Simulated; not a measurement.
The calculation used DFT PBE, scalar-relativistic, plane waves, PAW. All cells share a 420 eV cutoff and Γ-centred k meshes spaced at most about 0.3 Å⁻¹ (about 0.25 or finer for metals, 2π included). Spin is collinear in cells that carry moments; the others ran without spin or lost their moments.

These are static total energies at zero pressure.

**Question.** Order these relaxed structures of VGa2S4 by energy, lowest first, with the energy over the lowest of them.
A.
(no moments)
```
CELL_PARAMETERS angstrom
3.59348 0.00000 0.00000
-1.79674 3.11204 0.00000
0.00000 0.00000 13.40581
ATOMIC_POSITIONS crystal
V 0.00000 0.00000 0.00000
Ga 0.33333 0.66667 0.26608
Ga 0.66667 0.33333 0.73392
S 0.66667 0.33333 0.34582
S 0.33333 0.66667 0.09660
S 0.33333 0.66667 0.65418
S 0.66667 0.33333 0.90339
```

B.
(parallel moments up to 2.2 μB)
```
CELL_PARAMETERS angstrom
3.72418 0.00000 0.00000
-1.86209 3.22523 0.00000
0.00000 0.00000 12.99993
ATOMIC_POSITIONS crystal
Ga 0.33333 0.66667 0.26794
Ga 0.66667 0.33333 0.73206
V 0.00000 0.00000 0.00000
S 0.66667 0.33333 0.34452
S 0.33333 0.66667 0.09449
S 0.33333 0.66667 0.65548
S 0.66667 0.33333 0.90551
```

C.
(parallel moments up to 1.4 μB)
```
CELL_PARAMETERS angstrom
-3.48007 3.48007 5.09894
3.48007 -3.48007 5.09894
3.48007 3.48007 -5.09894
ATOMIC_POSITIONS crystal
Ga 0.50000 0.00000 0.50000
Ga 0.00000 0.50000 0.50000
V 0.50000 0.50000 0.00000
S 0.26722 0.26722 0.53443
S 0.73278 0.73278 0.46557
S 0.26722 0.73278 0.00000
S 0.73278 0.26722 0.00000
```

**Answer.** B (0 meV/atom), A (86 meV/atom), C (478 meV/atom). Forms: B P-3m1; A P-3m1; C I4/mmm. Counting S atoms around Ga and V (those within 1.25 times the shortest such distance or 1.15 times the sum of covalent radii): B has V 6, Ga 4; A has V 6, Ga 4; C has V 4, Ga 4. All come from invented guesses.

Weakly bound directions are ill-defined at this level, which has no dispersion term (P-3m1 at 22.3 Å³/atom, P-3m1 at 21.4 Å³/atom, I4/mmm), and this can change margins and order among such cells. In P-3m1 at 21.4 Å³/atom an odd number of electrons in the primitive cell allows no gap without spin; a larger cell or a magnetic state could open one. No Hubbard U is applied to the 3d shell of V. The magnetic state reached may not be the lowest. Cells relaxed within their symmetry can be saddle points. Some types were kept out of the candidates beforehand, so the set may lack a known form.
